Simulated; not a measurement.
A free-standing 2H monolayer of MoS2: a relaxation of cell and atoms (HSE06). It starts from the r2SCAN minimum.

```yaml
crystal:
  lattice:
    - [3.1838772673, 0.0, 0.0]
    - [-1.5919386337, 2.757318596, 0.0]
    - [0.0, 0.0, 30.5725179208]
  atoms:
    - { symbol: Mo, position: [0.3333333333, 0.6666666667, 0.2943820337] }
    - { symbol: S, position: [0.6666666667, 0.3333333333, 0.3451609902] }
    - { symbol: S, position: [0.6666666667, 0.3333333333, 0.2436030772] }
  periodic: [true, true, false]
kpoints:
  mp_grid: { grid: [6, 6, 1] }
hamiltonian:
  xc: hse06
scf:
  occupations: { method: fermi_dirac, width: 0.02 }
relax:
  f_tol: 0.005
  cell: {}
```

The trajectory has 5 recorded frames, each with fractional positions and then forces in eV/Å along x, y and z. The last, and any step after a large change of cell, is solved on a basis re-selected at its cell; pressure is positive in compression.

Step 1: energy 0.0 meV/atom from step 1, largest force component 0.315 eV/Å; a = 3.184 Å, b = 3.184 Å, c = 30.573 Å, α = 90.00°, β = 90.00°, γ = 120.00°
```
Mo 0.3333 0.6667 0.2944     0.000   0.000   0.000
S  0.6667 0.3333 0.3452     0.000   0.000  -0.315
S  0.6667 0.3333 0.2436     0.000   0.000   0.315
```

Q: How does the relaxation go on, and where does it end?

A:
Step 2: energy -5.3 meV/atom from step 1, largest force component 0.007 eV/Å; a = 3.143 Å, b = 3.143 Å, c = 30.573 Å, α = 90.00°, β = 90.00°, γ = 120.00°
```
Mo 0.3333 0.6667 0.2944     0.000   0.000   0.000
S  0.6667 0.3333 0.3451     0.000   0.000   0.007
S  0.6667 0.3333 0.2437     0.000   0.000  -0.007
```

Step 3: energy -5.5 meV/atom from step 1, largest force component 0.023 eV/Å; a = 3.151 Å, b = 3.151 Å, c = 30.573 Å, α = 90.00°, β = 90.00°, γ = 120.00°
```
Mo 0.3333 0.6667 0.2944     0.000   0.000   0.000
S  0.6667 0.3333 0.3450     0.000   0.000   0.023
S  0.6667 0.3333 0.2438     0.000   0.000  -0.023
```

Step 4: energy -5.5 meV/atom from step 1, largest force component 0.003 eV/Å; a = 3.150 Å, b = 3.150 Å, c = 30.573 Å, α = 90.00°, β = 90.00°, γ = 120.00°
```
Mo 0.3333 0.6667 0.2944     0.000   0.000   0.000
S  0.6667 0.3333 0.3450     0.000   0.000  -0.003
S  0.6667 0.3333 0.2437     0.000   0.000   0.003
```

Step 5: energy -5.4 meV/atom from step 1, largest force component 0.003 eV/Å; a = 3.150 Å, b = 3.150 Å, c = 30.573 Å, α = 90.00°, β = 90.00°, γ = 120.00°
```
Mo 0.3333 0.6667 0.2944     0.000   0.000   0.000
S  0.6667 0.3333 0.3450     0.000   0.000  -0.003
S  0.6667 0.3333 0.2437     0.000   0.000   0.003
```

In 4 steps the area changed by -2.1 %; between the first SCF and the last, each on a basis chosen for its cell, the energy fell by 5.4 meV an atom. At the end: in-plane lattice: a = 3.150 Å, b = 3.150 Å, γ = 120.0°; thickness between the outer nuclei 3.10 Å. Around Mo lie 6 S at 2.39 Å; around S lie 3 Mo at 2.39 Å.

Run as `dft run input.yaml --threads 4 --pin off --max-ram 7372MiB --backend cpu --events-out ev --progress --plain --runs-dir out`. It took 2.4 min on 4 threads of Arm Neoverse V2 (shared host); peak host memory 2.9 GiB.

Calculated for a static, non-magnetic cell.
